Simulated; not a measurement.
The elements of this relaxed trial crystal are hidden behind letters.

```
lattice vectors (Å)
   4.0987    0.0000    0.0000
  -2.0494    3.5496    0.0000
   0.0000    0.0000   13.4891
fractional positions
X 0.3333 0.6667 0.2501
Z 0.0000 0.0000 0.0095
Z 0.0000 0.0000 0.4927
Z 0.6667 0.3333 0.7511
Q 0.0000 0.0000 0.1996
Q 0.0000 0.0000 0.6820
Q 0.3333 0.6667 0.4246
Q 0.6667 0.3333 0.9405
```

Method: DFT PBE, scalar-relativistic, plane waves, PAW. Cutoff 420 eV, Γ-centred 12×12×2 mesh (8-atom cell), Gaussian smearing of 0.02 eV, no spin polarisation.

* Space group: P3m1 (No. 156)
* Conventional cell: a = 4.099 Å, c = 13.489 Å
* Volume per atom: 24.53 Å³
* Density: 4.49 g/cm³
* Formation energy: −0.676 eV/atom
* Gap on the 12×12×2 mesh of the 8-atom cell: 1.15 eV

Energies are uncorrected and count from the elements' standard states at the same level.

Question: X is a d-block element of period 4, Z is a d-block element of period 5 and Q is a p-block element of period 3. Which elements are they?

Answer: X = Zn, Z = Cd, Q = S, so the formula is ZnCd3S4. Density times volume gives a mean mass of 4.49 × 24.53/1.6605 = 66.3 u per atom, and this set has 66.4 u. Around Zn lie 4 S at 2.35–2.46 Å; around Cd on its first site lie 4 S at 2.54–2.56 Å; around S on its first site lie 3 Zn at 2.46 Å and 1 Cd at 2.56 Å; 5 more sites not described. Other sets within the hints have nearly the same mass, so mass alone doesn't settle it; this one was computed.

Kohn–Sham gaps at this level usually fall short of measured ones. A later test with randomly moved atoms came back to the same energy, though modes that don't fit the test's cell weren't probed.

Wall-clock times with 8 atoms in the input, where recorded: PBE single point, 3 s; PBE cell relaxation, 22 s. They ran on 4 threads of Arm Neoverse V2. Launch command: `dft run input.yaml --threads 4 --pin off --max-ram 8192MiB --backend cpu --events-out ev --progress --plain --runs-dir out`. Each time covers all that its run computed. The hosts were shared, and the program was a development build.
